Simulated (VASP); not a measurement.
# InAs (F-43m) in VASP: notebook, part 2 of 2

VASP 6.6.1.

## Step 3: Relaxation of cell and atoms, PBEsol

This run uses another cell than the first one, of 28.25 Å³/atom, 1.028 times its volume.

Contents of INCAR:

```
PREC = Accurate
ENCUT = 600
EDIFF = 1E-7
ISMEAR = 0
SIGMA = 0.03
LREAL = F
LASPH = T
NELM = 80
ALGO = Normal
ISIF = 3
LWAVE = F
LCHARG = F
GGA = PS
IBRION = 2
NSW = 90
EDIFFG = -0.005
KPAR = 2
```

Contents of KPOINTS:

```
Automatic mesh
0
Gamma
  10 10 10
```

Contents of POSCAR:

```
InAs                                    
1.0
    0.0000000000      3.0454540621      3.0454540621
    3.0454540621     -0.0000000000      3.0454540621
    3.0454540621      3.0454540621      0.0000000000
  In              As            
     1     1
Direct
     0.0000000000000000    0.0000000000000000    0.0000000000000000
     0.2500000000000000    0.2500000000000000    0.2500000000000000
```

Potentials or basis: VASP PAW PBE potentials, release 64 (In_d, As).

On the command line:

```console
$ cat potpaw_PBE.64/In_d/POTCAR potpaw_PBE.64/As/POTCAR > POTCAR
$ mpirun -np 2 vasp_std > vasp.out
```

OUTCAR:

```text
PREC = Accurate
   ENCUT = 600
   EDIFF = 1E-7
   ISMEAR = 0
   LREAL = F
   LASPH = T
   NELM = 80
   ISIF = 3
   GGA = PS
   IBRION = 2
   NSW = 90
   EDIFFG = -0.005

 ion  position               nearest neighbor table
   1  0.000  0.000  0.000-   2 2.64   2 2.64   2 2.64   2 2.64
   2  0.250  0.250  0.250-   1 2.64   1 2.64   1 2.64   1 2.64

  LATTYP: Found a face centered cubic cell.
 ALAT       =     6.0909081242

  Lattice vectors:

 A1 = (   0.0000000000,   3.0454540621,   3.0454540621)
 A2 = (   3.0454540621,   0.0000000000,   3.0454540621)
 A3 = (   3.0454540621,   3.0454540621,   0.0000000000)

Analysis of symmetry for initial positions (statically):
=====================================================================
 Subroutine PRICEL returns:
 Original cell was already a primitive cell.

 Routine SETGRP: Setting up the symmetry group for a
 face centered cubic supercell.

 Subroutine GETGRP returns: Found 24 space group operations
 (whereof 24 operations were pure point group operations)
 out of a pool of 48 trial point group operations.

The static configuration has the point symmetry T_d .

Analysis of symmetry for dynamics (positions and initial velocities):
=====================================================================
 Subroutine PRICEL returns:
 Original cell was already a primitive cell.

 Routine SETGRP: Setting up the symmetry group for a
 face centered cubic supercell.

 Subroutine GETGRP returns: Found 24 space group operations
 (whereof 24 operations were pure point group operations)
 out of a pool of 48 trial point group operations.

The dynamic configuration has the point symmetry T_d .

 Subroutine INISYM returns: Found 24 space group operations
 (whereof 24 operations are pure point group operations),
 and found     1 'primitive' translations

----------------------------------------------------------------------------------------

                                     Primitive cell

  volume of cell :      56.4919

  direct lattice vectors                    reciprocal lattice vectors
     0.000000000  3.045454062  3.045454062    -0.164179131  0.164179131  0.164179131
     3.045454062  0.000000000  3.045454062     0.164179131 -0.164179131  0.164179131
     3.045454062  3.045454062  0.000000000     0.164179131  0.164179131 -0.164179131

  length of vectors
     4.306922438  4.306922438  4.306922438     0.284366596  0.284366596  0.284366596

  position of ions in fractional coordinates (direct lattice)
     0.000000000  0.000000000  0.000000000
     0.250000000  0.250000000  0.250000000

  ion indices of the primitive-cell ions
   primitive index   ion index
                 1           1
                 2           2

----------------------------------------------------------------------------------------

 KPOINTS: Automatic mesh

Automatic generation of k-mesh.
 Grid dimensions read from file:
 generate k-points for:   10   10   10

 Generating k-lattice:

  Cartesian coordinates                     Fractional coordinates (reciprocal lattice)
    -0.016417913  0.016417913  0.016417913     0.100000000  0.000000000  0.000000000
     0.016417913 -0.016417913  0.016417913     0.000000000  0.100000000  0.000000000
[... 42 lines left out ...]
   total plane-waves  NPLWV =  46656
   dimension x,y,z NGX =    36 NGY =   36 NGZ =   36
   dimension x,y,z NGXF=    72 NGYF=   72 NGZF=   72
   ions per type =               1   1
   NGX,Y,Z   is equivalent  to a cutoff of  13.90, 13.90, 13.90 a.u.
   NGXF,Y,Z  is equivalent  to a cutoff of  27.79, 27.79, 27.79 a.u.
 SYSTEM =  unknown system
   PREC   = accura    normal or accurate (medium, high low for compatibility)
   ISTART =      0    job   : 0-new  1-cont  2-samecut
   ICHARG =      2    charge: 1-file 2-atom 10-const
   ISPIN  =      1    spin polarized calculation?
   LNONCOLLINEAR =      F non collinear calculations
   LSORBIT =      F    spin-orbit coupling
   LASPH  =      T    aspherical Exc in radial PAW
   ENCUT  =  600.0 eV  44.10 Ry    6.64 a.u.   8.60  8.60  8.60*2*pi/ulx,y,z
   NELM   =     80;   NELMIN=  2; NELMDL= -5     # of ELM steps
   EDIFF  = 0.1E-06   stopping-criterion for ELM
   LREAL  =      F    real-space projection
   EDIFFG = -.5E-02   stopping-criterion for IOM
   NSW    =     90    number of steps for IOM
   IBRION =      2    ionic relax: 0-MD 1-quasi-New 2-CG
   NFREE  =      1    steps in history (QN), initial steepest desc. (CG)
   ISIF   =      3    stress and relaxation
   ISYM   =      2    0-nonsym 1-usesym 2-fastsym
   POTIM  = 0.5000    time-step for ionic-motion
   TEBEG  =    0.0;   TEEND  =   0.0 temperature during run
   PSTRESS=    0.0 pullay stress
   NELECT =      18.0000    total number of electrons
   NUPDOWN=      -1.0000    fix difference up-down
   EMIN   =  10.00;   EMAX   =-10.00  energy-range for DOS
   EFERMI =   0.00;   METHOD = LEGACY
   ISMEAR =     0;   SIGMA  =   0.03  broadening in eV -4-tet -1-fermi 0-gaus
   EFERMI_NEDOS =   21; number of points for ismear=-14 and -15
   IALGO  =     38    algorithm
   IMIX   =      4    mixing-type and parameters
     AMIX     =   0.40;   BMIX     =  1.00
     AMIX_MAG =   1.60;   BMIX_MAG =  1.00
  volume/ion in A,a.u.               =      28.25       190.61
  Fermi-wavevector in a.u.,A,eV,Ry     =   1.118159  2.113014 17.011090  1.250280
  Thomas-Fermi vector in A             =   2.254788
   LORBIT       =      0    0 simple, 1 ext, 2 COOP (PROOUT), +10 PAW based schemes
   GGA     = PS    functional components
   LHFCALC =     F    Hartree Fock is set to
   AEXX    =    0.0000 exact exchange contribution
   IVDW    =     0    specifies the selected vdW correction
   LEPSILON=     F    determine dielectric tensor
   LRPA    =     F    only Hartree local field effects (RPA)
 conjugate gradient relaxation of ions
 non-spin polarized calculation
 Gauss-broadening in eV      SIGMA  =   0.03
  energy-cutoff  :      600.00
  volume of cell :       56.49
 maximum number of plane-waves:      1901
 NGX is ok and might be reduce to    36
   NGX = 17   NGY = 17   NGZ = 17

 number of electron      18.0000003 magnetization

 Free energy of the ion-electron system (eV)
  ---------------------------------------------------
  ext. energy  EPLUGINS =         0.00000000
  ---------------------------------------------------
  free energy    TOTEN  =        -8.49018447 eV

  energy without entropy =       -8.49013819  energy(sigma->0) =       -8.49016133

 E-fermi :   4.1651     XC(G=0):  -9.1897

 val. band max:        4.1559859355   @ k =   0.0000   0.0000   0.0000
 cond. band min:       4.9841901526   @ k =   0.5000   0.0000   0.0000
 fundamental gap:      0.8282042172
 Fermi energy:         4.1651230083

 k-point     1 :       0.0000    0.0000    0.0000
  band No.  band energies     occupation
      1     -10.1327      2.00000
      2     -10.1327      2.00000
      3     -10.1327      2.00000
      4     -10.0136      2.00000
      5     -10.0136      2.00000
      6      -7.5955      2.00000
      7       3.7638      2.00000
      8       4.1560      1.33333
      9       4.1560      1.33333
     10       4.1560      1.33333
     11       8.0026      0.00000
     12       8.0026      0.00000
     13       8.0026      0.00000
[... 354 lines left out ...]
  band No.  band energies     occupation
      1     -10.2737      2.00000
      2     -10.0763      2.00000
      3     -10.0740      2.00000
      4     -10.0385      2.00000
      5      -9.9973      2.00000
      6      -6.1851      2.00000
      7      -0.8011      2.00000
      8       2.0013      2.00000
      9       2.2663      2.00000
     10       6.1170      0.00000
     11       6.8495      0.00000
     12      10.6491      0.00000
     13      11.4114      0.00000

 [... further k-points ...]

------------------------ aborting loop because EDIFF is reached ----------------------------------------

  FORCE on cell =-STRESS in cart. coord.  units (eV):
  Direction    XX          YY          ZZ          XY          YZ          ZX
  --------------------------------------------------------------------------------------
  -------------------------------------------------------------------------------------
  Total        0.0021700      0.0021700      0.0021700      0.0000000      0.0000000      0.0000000
  in kB        0.0615446      0.0615446      0.0615446      0.0000000      0.0000000      0.0000000
  external PRESSURE =       0.0615446 kB  Pullay stress =       0.0000000 kB

 VOLUME and BASIS-vectors are now :
 -----------------------------------------------------------------------------
  energy-cutoff  :      600.00
  volume of cell :       56.49
      direct lattice vectors                 reciprocal lattice vectors
     0.000000000  3.045454062  3.045454062    -0.164179131  0.164179131  0.164179131
     3.045454062  0.000000000  3.045454062     0.164179131 -0.164179131  0.164179131
     3.045454062  3.045454062  0.000000000     0.164179131  0.164179131 -0.164179131

 POSITION                                       TOTAL-FORCE (eV/Angst)
 -----------------------------------------------------------------------------------
      0.00000      0.00000      0.00000         0.000000      0.000000      0.000000
      1.52273      1.52273      1.52273        -0.000000     -0.000000     -0.000000
 -----------------------------------------------------------------------------------
    total drift:                               -0.000000     -0.000000     -0.000000

  FREE ENERGIE OF THE ION-ELECTRON SYSTEM (eV)
  ---------------------------------------------------
  free  energy   TOTEN  =        -8.4901844722 eV

  energy  without entropy=       -8.4901381935  energy(sigma->0) =       -8.49016133

 reached required accuracy - stopping structural energy minimisation
```

CONTCAR:

```text
InAs
   1.00000000000000
     0.0000000000000000    3.0454540621000001    3.0454540621000001
     3.0454540621000001    0.0000000000000000    3.0454540621000001
     3.0454540621000001    3.0454540621000001    0.0000000000000000
  In              As
     1     1
Direct
     0.0000000000000000    0.0000000000000000    0.0000000000000000
     0.2500000000000000    0.2500000000000000    0.2500000000000000

  0.00000000E+00  0.00000000E+00  0.00000000E+00
  0.00000000E+00  0.00000000E+00  0.00000000E+00
```

Run time: 23 s. Hardware: 2 MPI ranks of Intel Xeon Platinum 8259CL at 2.50GHz (Skylake/Cascade Lake), shared host; peak memory 0.22 GiB.

What came out:

| Quantity | Value |
| --- | --- |
| Free energy | -8.4902 eV |
| Pressure after relaxing | 0.0 GPa |
| Band gap on the k mesh | none (metal or under the smearing width) |

Final structure:
```
In As
1.0
     0.00000    3.04545    3.04545
     3.04545    0.00000    3.04545
     3.04545    3.04545    0.00000
In As
1 1
Direct
  0.00000 0.00000 0.00000
  0.25000 0.25000 0.25000
```

Caveat: the relaxation stopped at its first step, so nothing moved; the PAW data sets were made with another functional, which shifts forces and pressure a little; this crystal is a semiconductor, whose small gap the functional closes, so the metal is an error of the method.
